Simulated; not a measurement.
## In₃I₂F (P-62m) at 2 levels of theory

One geometry, relaxed with PBE; plane waves with PAW potentials, scalar-relativistic. No spin polarisation. Gaps are the least over mesh and band path; pressure is positive in compression.

```yaml
crystal:
  lattice:
    - [7.54394, 0.00000, 0.00000]
    - [-3.77197, 6.53325, 0.00000]
    - [0.00000, 0.00000, 4.13411]
  atoms:
    - { symbol: In, position: [0.26253, 0.00000, 0.50000] }
    - { symbol: In, position: [0.00000, 0.26253, 0.50000] }
    - { symbol: In, position: [0.73747, 0.73747, 0.50000] }
    - { symbol: I, position: [0.66667, 0.33333, 0.00000] }
    - { symbol: I, position: [0.33333, 0.66667, 0.00000] }
    - { symbol: F, position: [0.00000, 0.00000, 0.00000] }
```

```
level  cutoff (eV)  k mesh  gap (eV)  pressure (GPa)
  PBE          420   6×6×8      1.08             0.0
```

Task: What comes out on the same cell with r2SCAN?

Result:
```
 level  cutoff (eV)  k mesh  gap (eV)  pressure (GPa)
r2SCAN          500   6×6×8      1.22            -0.7
```

Spin-orbit coupling matters for the bands of heavy elements and is left out.

The cell was found from a structure generator's guess, not taken from experiment.

Wall-clock times with 6 atoms in the input, where recorded: PBE cell relaxation, 2.2 min; PBE single point, 3.1 min; r2SCAN single point, 4 min. They ran on one thread of Intel Xeon at 2.7 GHz. Each time covers all that its run computed. The hosts were shared with other jobs. The program was a development build.
